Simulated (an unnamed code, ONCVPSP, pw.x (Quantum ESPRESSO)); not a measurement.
# From atom to crystal: ONCV potential for phosphorus

ONCVPSP 4.0.1.1 (patched build) input, shortened (lines: element, Z, core and valence counts, functional; n l f; lmax; l rc ep ncon nbas qcut; lloc lpopt rc5 dvloc0; l nproj debl; icmod fcfact rcfact), PBE, scalar-relativistic:

```
  P 15.00    3    2        4      upf
    1    0    2.00
    2    0    2.00
    2    1    6.00
    3    0    2.00
    3    1    3.00
    2
    0    1.55    0.00    3    6    4.30
    1    1.55    0.00    4    8    5.70
    2    2.20    0.26    5    9    4.60
    1    5    1.55    0.00
    0    2    3.90
    1    0    0.60
    2    2    3.70
    3    5.50    1.60
```

Atomic tests: cutoffs needed: 9.6 Ha and 33 Ha (the cutoffs (Ha) at which the residual kinetic energy of the hardest occupied pseudo-wave falls to 1 and 0.1 mHa per electron) The cutoffs count occupied waves only; projector 2 of the d channel, the hardest unoccupied one, needs 70 Ha at the loose tolerance.; ghost test: no bound ghost flagged; no localised positive-energy state flagged; largest excitation error: -34 meV (all-electron minus pseudo) for 3s2 3p0, out of 4 test configurations.

Crystal test: bcc P in pw.x 7.5, no spin, 15³ k-points, Fermi–Dirac smearing 0.01 Ry, cutoffs 80/320 Ry. The lattice is a test structure that the element need not adopt, and mesh and smearing are coarse.

pw.x input:

```
&control
  calculation='scf', prefix='x', pseudo_dir='./', outdir='./tmp', tstress=.true., disk_io='none'
/
&system
  ibrav=0, nat=1, ntyp=1, ecutwfc=80, ecutrho=320, nbnd=9,
  occupations='smearing', smearing='fd', degauss=0.01
/
&electrons
  conv_thr=1e-09, mixing_beta=0.4, electron_maxstep=70
/
ATOMIC_SPECIES
P 1.0 P.UPF
CELL_PARAMETERS angstrom
  -1.52934798 1.52934798 1.52934798
  1.52934798 -1.52934798 1.52934798
  1.52934798 1.52934798 -1.52934798
ATOMIC_POSITIONS crystal
P 0.0000 0.0000 0.0000
K_POINTS automatic
15 15 15 0 0 0
```

```bash
pw.x < P.scf.in > P.scf.out
```

**Question.** How does the run end?

**Answer.** It converges; the pressure is -1.03 GPa against -0.58 GPa from all-electron LAPW.  The log shows:

```
     using ibrav=0 with symmetry is DISCOURAGED, use correct ibrav instead
     lattice parameter (alat)  =       5.0057  a.u.
     unit-cell volume          =      96.5552 (a.u.)^3
     number of electrons       =         5.00
     number of Kohn-Sham states=            9
     kinetic-energy cutoff     =      80.0000  Ry
     charge density cutoff     =     320.0000  Ry
     scf convergence threshold =      1.0E-09
     Exchange-correlation= PBE
     number of k points=   120  Fermi-Dirac smearing, width (Ry)=  0.0100
     iteration #  1     ecut=    80.00 Ry     beta= 0.40
     total energy              =     -15.26405757 Ry
     estimated scf accuracy    <       0.00232401 Ry
     iteration #  2     ecut=    80.00 Ry     beta= 0.40
     total energy              =     -15.26396041 Ry
     estimated scf accuracy    <       0.00067794 Ry
     iteration #  3     ecut=    80.00 Ry     beta= 0.40
     total energy              =     -15.26401824 Ry
     estimated scf accuracy    <       0.00001314 Ry
     iteration #  4     ecut=    80.00 Ry     beta= 0.40
     total energy              =     -15.26401975 Ry
     estimated scf accuracy    <       0.00000006 Ry
     iteration #  5     ecut=    80.00 Ry     beta= 0.40
     total energy              =     -15.26401980 Ry
     estimated scf accuracy    <          6.5E-09 Ry
     iteration #  6     ecut=    80.00 Ry     beta= 0.40
     the Fermi energy is    11.2336 ev
!    total energy              =     -15.26401980 Ry
     estimated scf accuracy    <          4.0E-10 Ry
     smearing contrib. (-TS)   =      -0.00214481 Ry
     The total energy is F=E-TS. E is the sum of the following terms:
     one-electron contribution =       6.11283759 Ry
     hartree contribution      =       0.21026016 Ry
     xc contribution           =      -5.84460959 Ry
     ewald contribution        =     -15.74036315 Ry
     convergence has been achieved in   6 iterations
          total   stress  (Ry/bohr**3)                   (kbar)     P=      -10.34
     Message from routine punch:
     Nothing written, as per user request (disk_io='none')
```

One of the runs behind this, made with ONCVPSP, took 3.7 s (wall time) on one thread of Arm Neoverse N1. Launch command: `oncvpsp.x < P.dat > P.out`. The machine was shared, so the time is rough.
